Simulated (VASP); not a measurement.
The system is PbBrCl, a slab with vacuum.

```xyz
3
Lattice="4.1808 0.0000 0.0000 -2.0904 3.6206 0.0000 0.0000 0.0000 32.0000" Properties=species:S:1:pos:R:3 pbc="T T T"
Pb    0.0000    0.0000   16.0701
Cl    0.0000    2.4138   17.7505
Br    0.0000    2.4138   14.1794
```

The cell was built by a generator and needn't be a form met in nature.

Base run:

| Item | Value |
| --- | --- |
| Program | VASP 6.6.1 |
| Functional | PBE |
| Dispersion | D3(BJ) |
| Potentials or basis | VASP PAW PBE potentials, release 64 (Pb_d, Cl, Br) |
| Cutoff | 520 eV |
| k mesh | 9 × 9 × 1 |
| Occupations | gaussian, width 0.1 eV |
| Spin | no spin polarisation |

Its results: band gap on the k mesh 3.34 eV, indirect (least direct gap 3.40 eV).

The run is repeated on the same cell with these changes: k mesh from 9 × 9 × 1 to 6 × 6 × 1; occupations from gaussian, width 0.1 eV to gaussian, width 0.02 eV. What comes out?

Band gap on the k mesh 3.28 eV, indirect (least direct gap 3.40 eV).

Caveats: spin-orbit coupling is left out, which as a rule narrows the gap of such compounds by several tenths of an eV.

A k mesh can miss the band edges.

Timing: of two timed runs behind this (PBE+D3(BJ) single point; inputs of 3 atoms), the shorter took 3.9 min of wall time and the longer 7.1 min, on one MPI rank of AMD EPYC 7R43 (Zen 3). Launch command: `mpirun -np 1 vasp_std > vasp.out`. The hosts were shared, so the times are rough.
